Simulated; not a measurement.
## Sn2S3 under strain — ¹¹⁹Sn Mössbauer parameters

Cell: a structure deposited in the COD, relaxed with PBE at fixed cell and then changed (z stretched by 3 %, ions relaxed).

```
Sn S
1.0
     8.86400    0.00000    0.00000
     0.00000    3.74700    0.00000
     0.00000    0.00000   14.44060
Sn S
8 12
Direct
  0.16280 0.25000 0.94650
  0.83720 0.75000 0.05350
  0.66280 0.25000 0.55350
  0.33720 0.75000 0.44650
  0.48628 0.75000 0.83239
  0.51372 0.25000 0.16761
  0.98628 0.75000 0.66761
  0.01372 0.25000 0.33239
  0.28625 0.25000 0.78834
  0.71375 0.75000 0.21166
  0.78625 0.25000 0.71166
  0.21375 0.75000 0.28834
  0.97589 0.75000 0.89411
  0.02411 0.25000 0.10589
  0.47589 0.75000 0.60589
  0.52411 0.25000 0.39411
  0.34182 0.75000 0.00130
  0.65818 0.25000 0.99870
  0.84182 0.75000 0.49870
  0.15818 0.25000 0.50130
```

Atom numbers follow the list; atoms alike are taken as one site, whose name carries the number of the first.

The numbers come from a DFT calculation (PBE, plane waves and PAW, scalar-relativistic, 420 eV cutoff, Γ-centred 4×9×3 k-points, Fermi–Dirac smearing 0.02 eV).

Isomer shifts (against SnO₂) follow from the electron density at the nucleus, δ = α(ρ − ρ₀), with α = 0.099 mm s⁻¹ a₀³ and ρ₀ = 183191.44 a₀⁻³ from a line fitted to 8 measured compounds at this level of theory (rms miss 0.12 mm/s). ΔE_Q = ½eQV_zz(1 + η²/3)^½ with Q = -0.132 b for the 23.9 keV state.

(1) Give the isomer shift and quadrupole splitting of each Sn site.

## Answers

(1) 

```tsv
site	atoms	first shell	ρ − ρ₀ (a₀⁻³)	δ (mm/s)	ΔE_Q (mm/s)	η
Sn1	1, 2, 3, 4	6 S at 2.53–2.61 Å	11.5	1.13	0.19	0.95
Sn5	5, 6, 7, 8	3 S at 2.66–2.75 Å; also 1 S at 3.27 Å	35.3	3.49	1.18	0.67
```

The shift of Sn1 is between ionic Sn(IV) and covalent tin. The shift of Sn5 is typical of Sn(II), and the large splitting points to a stereochemically active lone pair.

Without spin–orbit coupling (the program notes it for Sn) the gradients can shift by some per cent, and by up to a factor of two, as the program warns. Shifts outside the range of the fitted compounds (-0.5 to 3.2 mm/s for Sn) are extrapolations.

The run behind this (20 atoms in its input) needed 2.6 min of wall time on 4 threads of Arm Neoverse V1, with a peak memory of 2.3 GiB. Command: `dft run input.yaml --threads 4 --pin off --max-ram 8192MiB --backend cpu --events-out ev --progress --plain --runs-dir out`. The host was shared, and the program was a development build.
